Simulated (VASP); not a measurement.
# GePd: relaxation of cell and atoms with PBE

The system is GePd.

```xyz
6
Lattice="4.9947 0.0000 0.0000 0.0000 4.9947 0.0000 0.0000 0.0000 4.9947" Properties=species:S:1:pos:R:3 pbc="T T T"
Ge    0.0000    2.4974    2.4974
Ge    2.4974    0.0000    2.4974
Ge    2.4974    2.4974    0.0000
Pd    2.4974    0.0000    0.0000
Pd    0.0000    2.4974    0.0000
Pd    0.0000    0.0000    2.4974
```

The cell was built by a generator and needn't be a form met in nature.

```json
{
 "Program": "VASP 6.6.1",
 "Task": "relaxation of cell and atoms",
 "Functional": "PBE",
 "Potentials or basis": "VASP PAW PBE potentials, release 64 (Ge_d, Pd)",
 "Cutoff": "520 eV",
 "k mesh": "4 × 4 × 4",
 "Occupations": "gaussian, width 0.15 eV",
 "Spin": "no spin polarisation",
 "Further INCAR settings": "PREC = Normal; ALGO = Fast; EDIFF = 0.0001; IBRION = 2; EDIFFG = -0.08; NSW = 24; ISIF = 3"
}
```

| Quantity | Value |
| --- | --- |
| Relaxed volume | 20.05 Å³/atom |
| Relaxed cell | a = 4.937 Å, b = 4.937 Å, c = 4.937 Å, α = 90.00°, β = 90.00°, γ = 90.00° |
| Space group after relaxing (to 0.05 Å) | Pm-3m (No. 221) |
| Energy gained by relaxing | 7.5 meV/atom |
| Ionic steps | 3 |
| Pressure after relaxing | 0.3 GPa |
| Band gap on the k mesh | none (metal or under the smearing width) |

The path:
```tsv
step	energy change (eV)	largest force (eV/Å)	pressure (GPa)	volume (Å³)
1	0.0000	0.0000	-3.56	124.60
2	-0.0104	0.0000	3.14	116.47
3	-0.0448	0.0000	0.31	120.31
```

Final structure:
```
Ge Pd
1.0
     4.93667    0.00000    0.00000
     0.00000    4.93667    0.00000
     0.00000    0.00000    4.93667
Ge Pd
3 3
Direct
  0.00000 0.50000 0.50000
  0.50000 0.00000 0.50000
  0.50000 0.50000 0.00000
  0.50000 0.00000 0.00000
  0.00000 0.50000 0.00000
  0.00000 0.00000 0.50000
```

Levels at points of the mesh, in eV from the Fermi level:
```tsv
k point	band 34	band 35	band 36	band 37	band 38	band 39
(0.00, 0.00, 0.00)	-1.77	-0.44	-0.44	0.38	0.38	0.38
(0.50, 0.00, 0.00)	-0.84	-0.84	-0.32	-0.32	0.11	0.85
(0.50, 0.50, 0.00)	-1.71	-0.10	0.41	0.41	1.38	1.38
(0.50, 0.50, 0.50)	-0.47	-0.47	-0.47	-0.47	0.17	4.30
```

It took 32 s on 2 MPI ranks on Intel(R) Xeon(R) Platinum 8488C (Sapphire Rapids) (shared host), peak memory 0.17 GiB a rank.
